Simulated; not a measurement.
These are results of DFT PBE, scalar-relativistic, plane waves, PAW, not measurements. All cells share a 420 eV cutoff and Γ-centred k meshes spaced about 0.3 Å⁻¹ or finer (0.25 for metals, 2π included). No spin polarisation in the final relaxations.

Each of these unrelaxed guesses is relaxed in cell and atoms within its symmetry. A guess keeps its type if space group and coordination stay and the shape of the cell changes little (axis ratios within about 15 %, angles within 6°); the volume may change.

1. Si2Sn

```
Si Sn
1.0
     4.09000    0.00000    0.00000
    -2.04500    3.54204    0.00000
     0.00000    0.00000   10.02000
Si Sn
4 2
Direct
  0.66667 0.33333 0.20830
  0.00000 0.00000 0.12500
  0.33333 0.66667 0.79170
  0.00000 0.00000 0.87500
  0.33333 0.66667 0.54170
  0.66667 0.33333 0.45830
```

2. Si2Sn5

```
Si Sn
1.0
     4.69573    0.00000    0.00000
     0.00000    4.69573    0.00000
     0.00000    0.00000    9.06386
Si Sn
2 5
Cartesian
  2.3479 2.3479 8.5732
  2.3479 2.3479 4.9599
  0.0000 2.3479 1.5835
  2.3479 0.0000 1.5835
  0.0000 2.3479 6.5611
  2.3479 0.0000 6.5611
  2.3479 2.3479 1.4675
```

3. SiSn2

```
Si Sn
1.0
     5.73011    0.00000    0.00000
     0.00000    6.47010    0.00000
     0.00000    0.00000    3.11539
Si Sn
2 4
Direct
  0.00000 0.00000 0.00000
  0.50000 0.50000 0.50000
  0.17630 0.36240 0.00000
  0.82370 0.63760 0.00000
  0.67630 0.13760 0.50000
  0.32370 0.86240 0.50000
```

Problem. Which guesses survive the relaxation?

Solution. Guesses 1 and 3 keep their type.

| guess | kept | start group | end group | V start (Å³/atom) | V end | b/a and c/a, end over start | nearest neighbours start | nearest neighbours end |
| --- | --- | --- | --- | --- | --- | --- | --- | --- |
| 1 | yes | P-3m1 | P-3m1 | 24.2 | 24.7 | 1.00, 1.07 | Si 4, Sn 4 | Si 4, Sn 4 |
| 2 | no | P4mm | P4mm | 28.6 | 30.8 | 1.00, 1.17 | Si 1/4, Sn 1/2/4 | Si 5/8, Sn 1/8 |
| 3 | yes | Pnnm | Pnnm | 19.3 | 25.1 | 1.03, 0.97 | Si 6, Sn 4 | Si 6, Sn 4 |

Neighbours count within 15 % of an atom's shortest distance; end groups are read at 0.02 Å (0.05 Å in metals).

With atoms moved at random, Si2Sn P-3m1 came back. Without a clear test, and held by symmetry: Si2Sn5 P4mm and SiSn2 Pnnm.

In counts of neighbours, a slash parts the counts of unlike sites.

Timing: 6 of the runs behind this (PBE cell relaxation; inputs of 6 to 7 atoms) took 11 s to 4.4 min of wall time each (median 1.8 min), on one thread of Intel Xeon Platinum 8259CL (Skylake/Cascade Lake) or Intel Xeon Platinum 8488C (Sapphire Rapids). Launch command: `dft run input.yaml --threads 1 --pin off --max-ram 2560MiB --backend cpu --events-out ev --progress --plain --runs-dir out`. The hosts were shared, so the times are rough. The program was a development build.
